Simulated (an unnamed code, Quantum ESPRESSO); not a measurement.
# Mode couplings of BeCo in the Bh ordering in a second program, part 4 of 6

Each step names its level of theory.

So far, highest frequency, solved or plainly interpolated (cm⁻¹): step 4 (phonons and couplings with ph.x: Fermi–Dirac smearing of …) 591. The relaxed cell has a = 2.441, c = 3.525 Å (conventional setting).

The structure was built from a prototype and need not be the compound's stable phase.

### 6. Phonons and couplings with ph.x: Fermi–Dirac smearing of 0.1 eV (run 2)

Level of this step: DFT PBE, scalar-relativistic, plane waves, GBRV ultrasoft pseudopotentials (Quantum ESPRESSO).

ph.x gives each mode's frequency and linewidth; λ of a mode follows from Gaussian double-delta sums over the k mesh, here at four widths.

File ph.in:

```
phonons and couplings
 &inputph
    prefix='x',
    outdir='./tmp',
    tr2_ph=1.0d-15,
    fildyn='x.dyn',
    fildvscf='dvscf',
    ldisp=.true.,
    nq1=2,
    nq2=2,
    nq3=2,
    electron_phonon='simple',
    el_ph_ngauss=0,
    el_ph_sigma=0.00734986,
    el_ph_nsigma=4,
    alpha_mix(1)=0.5,
    amass(1)=9.0122,
    amass(2)=58.9332,
 /
```

On the command line:

```
$ OMP_NUM_THREADS=1 mpirun -n 4 ph.x -nk 4 -in ph.in > ph.x.log
```

The log of the run:

```text
[banner, memory and clock lines left out]
Program PHONON v.7.5

     ./tmp/x.save/

     IMPORTANT: XC functional enforced from input :
     Exchange-correlation= PBE
                           (   1   4   3   4   0   0   0)
     Any further DFT definition will be discarded
     Please, verify this is what you really want

     G-vector sticks info

     Check: negative core charge=   -0.000043
     Reading collected, re-writing distributed wavefunctions in ./tmp/

     Dynamical matrices for ( 2, 2, 2)  uniform grid of q-points
     (   4 q-points):
       N         xq(1)         xq(2)         xq(3)
       1   0.000000000   0.000000000   0.000000000
       2   0.000000000   0.000000000  -0.346161314
       3   0.000000698  -0.577350269   0.000000000
       4   0.000000698  -0.577350269  -0.346161314

     Number and degeneracy of irreps per q-point
       N         xq(1)         xq(2)         xq(3)   N irreps
Eigenvectors exchange needed    1    3
Eigenvectors exchange needed    3    4
       1   0.000000000   0.000000000   0.000000000       4
        2   2   1   1
       2   0.000000000   0.000000000  -0.346161314       4
        1   1   2   2
       3   0.000000698  -0.577350269   0.000000000       6
     No degeneracy
       4   0.000000698  -0.577350269  -0.346161314       6
     No degeneracy

     Saving dvscf to file. Distribute only q points, not irreducible representations.

     Calculation of q =    0.0000000   0.0000000   0.0000000

     phonons and couplings

     bravais-lattice index     =            0
     lattice parameter (alat)  =       4.6121  a.u.
     unit-cell volume          =     122.7210 (a.u.)^3
     number of atoms/cell      =            2
     number of atomic types    =            2
     kinetic-energy cut-off    =      25.0000  Ry
     charge density cut-off    =     200.0000  Ry
     convergence threshold     =      1.0E-15
     beta                      =       0.5000
     number of iterations used =            4
     Exchange-correlation= PBE
                           (   1   4   3   4   0   0   0)

     celldm(1)=    4.61210  celldm(2)=    0.00000  celldm(3)=    0.00000
     celldm(4)=    0.00000  celldm(5)=    0.00000  celldm(6)=    0.00000

     crystal axes: (cart. coord. in units of alat)
               a(1) = (  1.0000  0.0000  0.0000 )
               a(2) = ( -0.5000  0.8660  0.0000 )
               a(3) = (  0.0000  0.0000  1.4444 )

     reciprocal axes: (cart. coord. in units 2 pi/alat)
               b(1) = (  1.0000  0.5774 -0.0000 )
               b(2) = ( -0.0000  1.1547  0.0000 )
               b(3) = (  0.0000 -0.0000  0.6923 )

     Atoms inside the unit cell:

     Cartesian axes

     site n.  atom      mass           positions (alat units)
        1  Be      9.0122   tau(    1) = (   -0.00000    0.57735    0.36110  )
        2  Co     58.9332   tau(    2) = (    0.50000    0.28868    1.08331  )

     Computing dynamical matrix for
                    q = (   0.0000000   0.0000000   0.0000000 )

      7 Sym.Ops. (with q -> -q+G )

     G cutoff =  107.7626  (   5903 G-vectors)     FFT grid: ( 24, 24, 30)
     G cutoff =   53.8813  (   2091 G-vectors)  smooth grid: ( 15, 15, 24)

     number of k points=   144  Fermi-Dirac smearing, width (Ry)=  0.0073

     PseudoPot. # 1 for Be read from file:
     ./pseudo/Be.upf
     Pseudo is Ultrasoft, Zval =  4.0
     Using radial grid of  769 points,  6 beta functions with:
                l(1) =   0
                l(2) =   0
                l(3) =   0
                l(4) =   1
                l(5) =   1
                l(6) =   2
     Q(r) pseudized with 10 coefficients,  rinner =    1.000   1.000   1.000
                                                       1.000   1.000

     PseudoPot. # 2 for Co read from file:
     ./pseudo/Co.upf
     Pseudo is Ultrasoft + core correction, Zval = 17.0
     Using radial grid of  863 points,  6 beta functions with:
                l(1) =   0
                l(2) =   0
                l(3) =   1
                l(4) =   1
                l(5) =   2
                l(6) =   2
     Q(r) pseudized with  8 coefficients,  rinner =    1.200   1.200   1.200
                                                       1.200   1.200

     Mode symmetry, C_3h (-6)   point group:

     Atomic displacements:
     There are    4 irreducible representations

     Representation     1      2 modes -  To be done

     Representation     2      2 modes -  To be done

     Representation     3      1 modes -  To be done

     Representation     4      1 modes -  To be done

     Alpha used in Ewald sum =   1.9000

     Representation #   1 modes #   1   2

     Self-consistent Calculation

     Pert. #  1: Fermi energy shift (Ry) =     1.1565E-18     0.0000E+00
     Pert. #  2: Fermi energy shift (Ry) =     1.5902E-18     0.0000E+00

      thresh= 1.000E-02 alpha_mix =  0.500 |ddv_scf|^2 =  3.324E-05

     Pert. #  1: Fermi energy shift (Ry) =     2.8912E-19     0.0000E+00
     Pert. #  2: Fermi energy shift (Ry) =     5.7824E-19     0.0000E+00

      thresh= 5.765E-04 alpha_mix =  0.500 |ddv_scf|^2 =  2.864E-06

     Pert. #  1: Fermi energy shift (Ry) =     2.8912E-19     0.0000E+00
     Pert. #  2: Fermi energy shift (Ry) =     1.8070E-19     0.0000E+00

      thresh= 1.692E-04 alpha_mix =  0.500 |ddv_scf|^2 =  2.049E-09

     Pert. #  1: Fermi energy shift (Ry) =     4.3368E-19     0.0000E+00
     Pert. #  2: Fermi energy shift (Ry) =    -1.0842E-19     0.0000E+00

      thresh= 4.527E-06 alpha_mix =  0.500 |ddv_scf|^2 =  6.532E-11

     Pert. #  1: Fermi energy shift (Ry) =     2.8912E-19     0.0000E+00
     Pert. #  2: Fermi energy shift (Ry) =     1.0842E-19     0.0000E+00

      thresh= 8.082E-07 alpha_mix =  0.500 |ddv_scf|^2 =  2.389E-12

     Pert. #  1: Fermi energy shift (Ry) =     2.8912E-19     0.0000E+00
     Pert. #  2: Fermi energy shift (Ry) =     1.4456E-19     0.0000E+00

      thresh= 1.546E-07 alpha_mix =  0.500 |ddv_scf|^2 =  9.098E-14

     Pert. #  1: Fermi energy shift (Ry) =     4.3368E-19     0.0000E+00
     Pert. #  2: Fermi energy shift (Ry) =     2.8912E-19     0.0000E+00

      thresh= 3.016E-08 alpha_mix =  0.500 |ddv_scf|^2 =  6.065E-15

     Pert. #  1: Fermi energy shift (Ry) =     4.3368E-19     0.0000E+00
     Pert. #  2: Fermi energy shift (Ry) =     1.8070E-19     0.0000E+00

      thresh= 7.788E-09 alpha_mix =  0.500 |ddv_scf|^2 =  2.028E-17

     End of self-consistent calculation

     Convergence has been achieved

     Representation #   2 modes #   3   4

     Self-consistent Calculation

[...]
thresh= 1.000E-02 alpha_mix =  0.500 |ddv_scf|^2 =  8.011E-07

[...]
1.200   1.200

     atomic species   valence    mass     pseudopotential
     Be                4.00     9.01220     Be( 1.00)
     Co               17.00    58.93320     Co( 1.00)

     Starting magnetic structure
     atomic species   magnetization
     Be             -0.003
     Co              0.008

      6 Sym. Ops. (no inversion) found

   Cartesian axes

     site n.     atom                  positions (alat units)
         1        Be     tau(   1) = (  -0.0000007   0.5773503   0.3611033  )
         2        Co     tau(   2) = (   0.4999997   0.2886757   1.0833100  )

     number of k points=   416  Fermi-Dirac smearing, width (Ry)=  0.0073

     Number of k-points >= 100: set verbosity='high' to print them.

     Dense  grid:     5903 G-vectors     FFT dimensions: (  24,  24,  30)

     Smooth grid:     2091 G-vectors     FFT dimensions: (  15,  15,  24)

     Check: negative core charge=   -0.000043

     The potential is recalculated from file :
     ./tmp/_ph0/x.q_4/x.save/charge-density

     Starting wfcs are   18 atomic +    2 random wfcs

     Band Structure Calculation
     Davidson diagonalization with overlap

     ethr =  4.76E-11,  avg # of iterations = 10.7

     End of band structure calculation

     Number of k-points >= 100: set verbosity='high' to print the bands.

     the Fermi energy is    14.2199 ev

     Writing config to output data dir ./tmp/_ph0/x.q_4/x.save/ :
     XML data file

     phonons and couplings

     bravais-lattice index     =            0
     lattice parameter (alat)  =       4.6121  a.u.
     unit-cell volume          =     122.7210 (a.u.)^3
     number of atoms/cell      =            2
     number of atomic types    =            2
     kinetic-energy cut-off    =      25.0000  Ry
     charge density cut-off    =     200.0000  Ry
     convergence threshold     =      1.0E-15
     beta                      =       0.5000
     number of iterations used =            4
     Exchange-correlation= PBE
                           (   1   4   3   4   0   0   0)

     celldm(1)=    4.61210  celldm(2)=    0.00000  celldm(3)=    0.00000
     celldm(4)=    0.00000  celldm(5)=    0.00000  celldm(6)=    0.00000

     crystal axes: (cart. coord. in units of alat)
               a(1) = (  1.0000  0.0000  0.0000 )
               a(2) = ( -0.5000  0.8660  0.0000 )
               a(3) = (  0.0000  0.0000  1.4444 )

     reciprocal axes: (cart. coord. in units 2 pi/alat)
               b(1) = (  1.0000  0.5774 -0.0000 )
               b(2) = ( -0.0000  1.1547  0.0000 )
               b(3) = (  0.0000 -0.0000  0.6923 )

     Atoms inside the unit cell:

     Cartesian axes

     site n.  atom      mass           positions (alat units)
        1  Be      9.0122   tau(    1) = (   -0.00000    0.57735    0.36110  )
        2  Co     58.9332   tau(    2) = (    0.50000    0.28868    1.08331  )

     Computing dynamical matrix for
                    q = (   0.0000007  -0.5773503  -0.3461613 )

      3 Sym.Ops. (with q -> -q+G )

     G cutoff =  107.7626  (   5903 G-vectors)     FFT grid: ( 24, 24, 30)
     G cutoff =   53.8813  (   2091 G-vectors)  smooth grid: ( 15, 15, 24)

     number of k points=   832  Fermi-Dirac smearing, width (Ry)=  0.0073

     PseudoPot. # 1 for Be read from file:
     ./pseudo/Be.upf
     Pseudo is Ultrasoft, Zval =  4.0
     Using radial grid of  769 points,  6 beta functions with:
[...]
l(5) =   1
                l(6) =   2
     Q(r) pseudized with 10 coefficients,  rinner =    1.000   1.000   1.000
                                                       1.000   1.000

     PseudoPot. # 2 for Co read from file:
     ./pseudo/Co.upf
     Pseudo is Ultrasoft + core correction, Zval = 17.0
     Using radial grid of  863 points,  6 beta functions with:
                l(1) =   0
                l(2) =   0
                l(3) =   1
                l(4) =   1
                l(5) =   2
                l(6) =   2
     Q(r) pseudized with  8 coefficients,  rinner =    1.200   1.200   1.200
                                                       1.200   1.200

     Atomic displacements:
     There are    6 irreducible representations

     Representation     1      1 modes -  To be done

     Representation     2      1 modes -  To be done

     Representation     3      1 modes -  To be done

     Representation     4      1 modes -  To be done

     Representation     5      1 modes -  To be done

     Representation     6      1 modes -  To be done

     Alpha used in Ewald sum =   1.9000

     Representation #   1 mode #   1

     Self-consistent Calculation

[...]
End of self-consistent calculation

     Convergence has been achieved

     Representation #   2 mode #   2

     Self-consistent Calculation

[...]
End of self-consistent calculation

     Convergence has been achieved

     Representation #   3 mode #   3

     Self-consistent Calculation

[...]
End of self-consistent calculation

     Convergence has been achieved

     Representation #   4 mode #   4

     Self-consistent Calculation

[...]
End of self-consistent calculation

     Convergence has been achieved

     Representation #   5 mode #   5

     Self-consistent Calculation

[...]
End of self-consistent calculation

     Convergence has been achieved

     Representation #   6 mode #   6

     Self-consistent Calculation

[...]
thresh= 1.296E-04 alpha_mix =  0.500 |ddv_scf|^2 =  1.071E-04

      thresh= 1.035E-03 alpha_mix =  0.500 |ddv_scf|^2 =  2.944E-07

      thresh= 5.426E-05 alpha_mix =  0.500 |ddv_scf|^2 =  1.322E-09

      thresh= 3.636E-06 alpha_mix =  0.500 |ddv_scf|^2 =  4.985E-10

      thresh= 2.233E-06 alpha_mix =  0.500 |ddv_scf|^2 =  1.945E-11

      thresh= 4.411E-07 alpha_mix =  0.500 |ddv_scf|^2 =  1.305E-13

      thresh= 3.612E-08 alpha_mix =  0.500 |ddv_scf|^2 =  1.207E-15

      thresh= 3.474E-09 alpha_mix =  0.500 |ddv_scf|^2 =  5.218E-17

     End of self-consistent calculation

     Convergence has been achieved

     Number of q in the star =    3
     List of q in the star:
          1   0.000000698  -0.577350269  -0.346161314
          2  -0.500000349   0.288674530  -0.346161314
          3   0.499999651   0.288675739  -0.346161314

     Diagonalizing the dynamical matrix

     q = (    0.000000698  -0.577350269  -0.346161314 )

 **************************************************************************
     freq (    1) =       4.714921 [THz] =     157.272852 [cm-1]
     freq (    2) =       8.395749 [THz] =     280.052045 [cm-1]
     freq (    3) =      10.575565 [THz] =     352.762884 [cm-1]
     freq (    4) =      11.835953 [THz] =     394.804904 [cm-1]
     freq (    5) =      13.797600 [THz] =     460.238387 [cm-1]
     freq (    6) =      18.095161 [THz] =     603.589601 [cm-1]
 **************************************************************************

     Gaussian Broadening:   0.007 Ry, ngauss=   0
     DOS =  8.256074 states/spin/Ry/Unit Cell at Ef= 14.147048 eV
     double delta at Ef = 29.173499
[...]
Gaussian Broadening:   0.015 Ry, ngauss=   0
     DOS =  7.745831 states/spin/Ry/Unit Cell at Ef= 14.197028 eV
     double delta at Ef = 61.082206
[...]
Gaussian Broadening:   0.022 Ry, ngauss=   0
     DOS =  8.621925 states/spin/Ry/Unit Cell at Ef= 14.241875 eV
     double delta at Ef =100.668132
[...]
lambda(    5)=  0.0025   gamma=    3.85 GHz
     lambda(    6)=  0.0034   gamma=    9.22 GHz

     Gaussian Broadening:   0.029 Ry, ngauss=   0
     DOS =  9.904258 states/spin/Ry/Unit Cell at Ef= 14.272144 eV
     double delta at Ef =152.977667
     lambda(    1)=  0.0556   gamma=   11.68 GHz
     lambda(    2)=  0.0081   gamma=    5.42 GHz
     lambda(    3)=  0.0698   gamma=   73.78 GHz
     lambda(    4)=  0.0018   gamma=    2.33 GHz
     lambda(    5)=  0.0040   gamma=    7.25 GHz
     lambda(    6)=  0.0052   gamma=   16.02 GHz
```

This step gave:

```
highest frequency, solved or plainly interpolated : 612.8 cm⁻¹
omega log against width                           : 28.66, 29.14, 30.45, 31.3 meV, at widths 0.1 to 0.4 eV
```

As ph.x prints them, no sum rule imposed; at the zone centre the sum is no linewidth. Double-delta sums:

```
q1   q2   q3  star  mode  omega (meV)  lambda_q, sigma 0.1 eV  lambda_q, sigma 0.2 eV  lambda_q, sigma 0.3 eV  lambda_q, sigma 0.4 eV  half width at sigma 0.2 (meV)
 0    0    0     1     1        1.764                       0                       0                       0                       0                        4.14e-5
 0    0    0     1     2        1.764                       0                       0                       0                       0                        4.14e-5
 0    0    0     1     3         5.64                       0                 1.00e-4                  0.0032                  0.0101                              0
 0    0    0     1     4        41.67                   0.239                  0.0779                  0.0466                  0.0326                          0.242
 0    0    0     1     5        41.67                   0.239                  0.0779                  0.0466                  0.0326                          0.242
 0    0    0     1     6        72.64                 1.00e-4                 5.00e-4                  0.0032                  0.0077                       0.004342
 0    0  0.5     1     1        14.57                  0.0467                  0.0439                  0.0383                  0.0371                        0.01667
 0    0  0.5     1     2        14.57                  0.0467                  0.0439                  0.0383                  0.0371                        0.01667
 0    0  0.5     1     3        19.85                  0.1009                  0.0872                  0.0672                  0.0624                        0.06146
 0    0  0.5     1     4        39.32                  0.0032                  0.0045                  0.0047                  0.0052                        0.01249
 0    0  0.5     1     5        39.32                  0.0032                  0.0045                  0.0047                  0.0052                        0.01249
 0    0  0.5     1     6        75.98                  0.0962                  0.0648                  0.0456                  0.0396                         0.6687
 0  0.5    0     3     1        22.66                   2.377                  0.6326                  0.2877                  0.2027                          0.581
 0  0.5    0     3     2        23.04                  0.0066                  0.0151                   0.025                   0.038                        0.01435
 0  0.5    0     3     3         47.3                  0.2273                  0.0911                  0.0798                  0.0879                         0.3644
 0  0.5    0     3     4        48.46                  0.0722                  0.0212                  0.0119                  0.0103                          0.089
 0  0.5    0     3     5         58.3                  0.5719                  0.1574                  0.0838                  0.0702                         0.9568
 0  0.5    0     3     6        73.44                  0.0032                  0.0018                  0.0023                  0.0035                        0.01745
 0  0.5  0.5     3     1         19.5                  0.0045                  0.0258                  0.0408                  0.0556                        0.01758
 0  0.5  0.5     3     2        34.72                 3.00e-4                  0.0026                  0.0046                  0.0081                       0.005583
 0  0.5  0.5     3     3        43.74                  0.0045                  0.0365                  0.0581                  0.0698                          0.125
 0  0.5  0.5     3     4        48.95                 2.00e-4                 4.00e-4                   0.001                  0.0018                       0.001861
 0  0.5  0.5     3     5        57.06                 1.00e-4                 6.00e-4                  0.0025                   0.004                       0.003722
 0  0.5  0.5     3     6        74.84                 1.00e-4                  0.0014                  0.0034                  0.0052                         0.0141
```

Mean over the q mesh without its centre; few wavevectors enter, so none of the widths can be taken as converged. Coupling constant λ, lambda against Gaussian width:

```
Gaussian width (eV)  coupling constant λ, lambda
              0.100                         1.44
              0.200                        0.458
              0.300                        0.286
              0.400                        0.265
```

The acoustic modes at the zone centre come out at up to 45 cm⁻¹, so the sum rule is broken and the other frequencies and the couplings of this run are in doubt.

(Continued in part 5 of 6.)

[Logs are printed without paths, hosts, clocks, repeated set-up lines and the standing remarks that a program may print on its own settings, such as how far it seeks lower states.]

[Hosts, paths, dates, database ids (printed as entryN), source tags and the programs' standing remarks are cut or masked in the printed files.]
